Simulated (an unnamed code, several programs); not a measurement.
MgSe (NiAs type), relaxed with r2SCAN in the unnamed code (plane waves, PAW): it is hexagonal, P6_3/mmc (No. 194); conventional cell a = 3.846 Å, c = 6.416 Å, 20.55 Å³ an atom. Mg has 6 Se at 2.74 Å; Se has 6 Mg at 2.74 Å. The cell was then scaled with its shape and fractional coordinates held, which makes it stiffer than a relaxed compression. No spin polarisation. The prototype was imposed, so other structures may be more stable.

| V (Å³/atom) | E (meV/atom) |
| --- | --- |
| 19.315 | 17.06 |
| 20.548 | 0.00 |
| 21.164 | 3.57 |
| 21.781 | 13.71 |

Task: Pass a cubic E = c₀ + c₁u + c₂u² + c₃u³, with u = V − 20.702 Å³, through these points.

Result: c₀ = 0.22, c₁ = +2.927, c₂ = 9.747, c₃ = -0.8066 (meV and Å³).

Task: Where is the minimum, and what bulk modulus follows?

Result: dE/du = 0 at u = -0.147, so V₀ = 20.55 Å³. B = V₀ d²E/dV² = 20.55 × (2c₂ + 6c₃u) = 20.55 × 20.208 = 415 meV/Å³, and 1 meV/Å³ is 0.16022 GPa: 67 GPa. A third-order Birch-Murnaghan fit to all five points gives 20.55 Å³ and 66 GPa.

Task: Predict the energy and the pressure at the withheld volume, 19.931 Å³.

Result: With u = -0.771: E ≈ 4.13 meV and P = −dE/dV ≈ +2.17 GPa. The run gives 4.07 meV and, from its stress, +2.16 GPa.

Cost: 5 of the runs behind this (r2SCAN single point; inputs of 4 atoms) took 3.5 to 4.1 s of wall time each (median 4 s), on 2 threads of Arm Neoverse V1. Launch command: `dft run input.yaml --threads 2 --pin off --max-ram 2764MiB --backend cpu --events-out ev --progress --plain --runs-dir out`. The hosts were shared, so the times are rough. The unnamed code was a development build.
